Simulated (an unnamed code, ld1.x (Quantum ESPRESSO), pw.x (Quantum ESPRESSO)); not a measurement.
## Equation-of-state test of one PAW potential (Mn)

ld1.x (Quantum ESPRESSO) 7.5 input, shortened:

```
&input
   title='Mn', zed=25., rel=1, dft='PBESOL', iswitch=3,
   config='[Ar] 3d4 4s0 4p0'
 /
 &inputp
   pseudotype=3, lpaw=.true., tm=.true., lloc=-1, rcloc=1.85,
   nlcc=.true., new_core_ps=.true., rcore=1.25,
   which_augfun='BESSEL', rmatch_augfun=1.25
 /
6
3S  1  0   2.00   0.00  1.35  1.50  0.0
4S  2  0   0.00   0.00  1.35  1.50  0.0
3P  2  1   6.00   0.00  1.50  1.75  0.0
4P  3  1   0.00   0.00  1.50  1.75  0.0
3D  3  2   4.00   0.00  1.45  1.85  0.0
3D  3  2   0.00  -0.85  1.45  1.85  0.0
 &test
   configts(1)='3s2 3p6 3d4 4s0 4p0'
 /
```

Crystal test: sc Mn in pw.x 7.5, no spin, 14³ k-points, Fermi–Dirac smearing 0.01 Ry, cutoffs 70/560 Ry. The lattice is a test structure that the element need not adopt, and mesh and smearing are coarse. Spin polarisation and strong correlation are left out, which matters for this element.

pw.x input:

```
&control
  calculation='scf', prefix='x', pseudo_dir='./', outdir='./tmp', tstress=.true., disk_io='none'
/
&system
  ibrav=0, nat=1, ntyp=1, ecutwfc=70, ecutrho=560, nbnd=15,
  occupations='smearing', smearing='fd', degauss=0.01
/
&electrons
  conv_thr=1e-09, mixing_beta=0.4, electron_maxstep=70
/
ATOMIC_SPECIES
Mn 1.0 Mn.UPF
CELL_PARAMETERS angstrom
  2.25357457 0.00000000 0.00000000
  0.00000000 2.25357457 0.00000000
  0.00000000 0.00000000 2.25357457
ATOMIC_POSITIONS crystal
Mn 0.0000 0.0000 0.0000
K_POINTS automatic
14 14 14 0 0 0
```

```bash
pw.x < Mn.scf.in > Mn.scf.out
```

Task: How does the run end?

Result: It converges; the pressure is -6.88 GPa against 0.36 GPa from all-electron LAPW. This is a poor potential for the solid. Atomic configuration tests: test run stopped at test 2 of 7 (negative rho), 1 before it not solved. The log shows:

```
     Exchange-correlation= SLA  PW   PSX  PSC
     number of k points=   120  Fermi-Dirac smearing, width (Ry)=  0.0100
     iteration #  1     ecut=    70.00 Ry     beta= 0.40
     total energy              =    -277.76846798 Ry
     estimated scf accuracy    <      29.96038832 Ry
     iteration #  2     ecut=    70.00 Ry     beta= 0.40
     total energy              =    -282.61593023 Ry
     estimated scf accuracy    <       1.41470362 Ry
     iteration #  3     ecut=    70.00 Ry     beta= 0.40
     total energy              =    -283.81467641 Ry
     estimated scf accuracy    <       0.63885079 Ry
     iteration #  4     ecut=    70.00 Ry     beta= 0.40
     total energy              =    -284.09951126 Ry
     estimated scf accuracy    <       0.10878051 Ry
     [... 10 iterations left out ...]
     iteration # 15     ecut=    70.00 Ry     beta= 0.40
     total energy              =    -284.24304267 Ry
     estimated scf accuracy    <       0.00000015 Ry
     iteration # 16     ecut=    70.00 Ry     beta= 0.40
     total energy              =    -284.24304261 Ry
     estimated scf accuracy    <       0.00000005 Ry
     iteration # 17     ecut=    70.00 Ry     beta= 0.40
     total energy              =    -284.24304262 Ry
     estimated scf accuracy    <          4.6E-09 Ry
     iteration # 18     ecut=    70.00 Ry     beta= 0.40
     the Fermi energy is    18.0537 ev
!    total energy              =    -284.24304262 Ry
     estimated scf accuracy    <          4.8E-10 Ry
     smearing contrib. (-TS)   =      -0.00748665 Ry
     The total energy is F=E-TS. E is the sum of the following terms:
     one-electron contribution =     -83.90192588 Ry
     hartree contribution      =      62.54526257 Ry
     xc contribution           =     -24.07819987 Ry
     ewald contribution        =    -149.90516267 Ry
     one-center paw contrib.   =     -88.89553012 Ry
     convergence has been achieved in  18 iterations
          total   stress  (Ry/bohr**3)                   (kbar)     P=      -68.82
     Message from routine punch:
     Nothing written, as per user request (disk_io='none')
```

One of the runs behind this took 1.4 s on one thread of Arm Neoverse V1. The host was shared, so the time is rough.
